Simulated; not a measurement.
## GdSi3 (AuCu3-type structure)

Computed with an electronic-structure code (plane waves, PAW, 420 eV cutoff): PBE, scalar-relativistic, collinear spin, 8×8×4 k-mesh, Gaussian smearing of 0.05 eV; PAW files: the program's generated set soft_2.

```xyz
8
Lattice="4.1398 0.0000 0.0000 0.0000 4.1398 0.0000 0.0000 0.0000 8.2795" Properties=species:S:1:pos:R:3 pbc="T T T"
Gd    0.0000    0.0000    0.0000
Si    0.0000    2.0699    2.0699
Si    2.0699    2.0699    0.0000
Si    2.0699    0.0000    2.0699
Gd    0.0000    0.0000    4.1398
Si    0.0000    2.0699    6.2096
Si    2.0699    2.0699    4.1398
Si    2.0699    0.0000    6.2096
```

The cell came from substitution into a structure type; whether the compound takes it is for experiment to say.

Magnetic state: antiferromagnetic, site spin moments Gd 6.85, -6.85 μB.

The geometry was relaxed with PBE and stays fixed; the gap of the first row includes a band path, the others are on their meshes. A negative pressure means that the level wants a smaller cell.

| level | k-mesh | gap (eV) | P (GPa) | largest spin moment (μB) | f electrons (Löwdin) | rough cost (core-min) |
| --- | --- | --- | --- | --- | --- | --- |
| PBE | 8×8×4 | metal | 0.0 | 6.85 | 7.20 | – |

Task: One more run on this cell gave a gap of zero (metallic), a pressure of 0.1 GPa, a largest spin moment of 7.00 μB. Which level was it?
A. PBE with spin–orbit coupling, moments started along [001] (8×8×4)
B. r²SCAN (8×8×4, 500 eV)
C. LDA (8×8×4)
D. PBEsol (8×8×4)

Result: B.

Task: One more run on this cell gave a gap of zero (metallic), a pressure of -3.5 GPa, a largest spin moment of 6.84 μB. Which level was it?
A. r²SCAN (8×8×4, 500 eV)
B. PBE with spin–orbit coupling, moments started along [001] (8×8×4)
C. PBEsol (8×8×4)
D. LDA (8×8×4)

Result: C.

The levels offered and not asked for:
| level | k-mesh | gap (eV) | P (GPa) | largest spin moment (μB) | f electrons (Löwdin) | rough cost (core-min) |
| --- | --- | --- | --- | --- | --- | --- |
| PBE with spin–orbit coupling, moments started along [001] | 8×8×4 | metal | -0.1 | 6.51 | 7.19 | 13 |
| LDA | 8×8×4 | metal | -5.2 | 6.81 | 7.22 | – |

**Reading the ladder.**

To first order a pressure P at this geometry moves the equilibrium volume by ΔV/V ≈ P/B0, with B0 = 82 GPa from PBE's equation of state: PBEsol −3.46/82.2 = −4.2 %, about 17.0 Å³/atom; LDA −5.25/82.2 = −6.4 %, about 16.6 Å³/atom (from 17.74). These are estimates, not relaxations, and those over 6 % overshoot where the cell shrinks, since it stiffens.

The pressures rise from LDA over PBEsol to PBE. The gradient terms favour an uneven density and so weaken the binding; PBEsol's are smaller than PBE's, and LDA has none.

Site moments are integrated over atomic spheres, and over Gaussian weights of 0.5 Å with spin–orbit coupling, which catches less, so rows with and without it don't compare exactly; the coupling itself also lowers spin moments.

Without a U the 4f levels of Gd lie too near the Fermi level, so their share of the states there, and what hangs on it, is overstated. The run wasn't fully tested for a lower electronic state.

Levels after the first row that show no cost went on from its state.

Pressures are a third of the stress tensor's trace; costs are rough, on shared cores (Arm Neoverse V1).
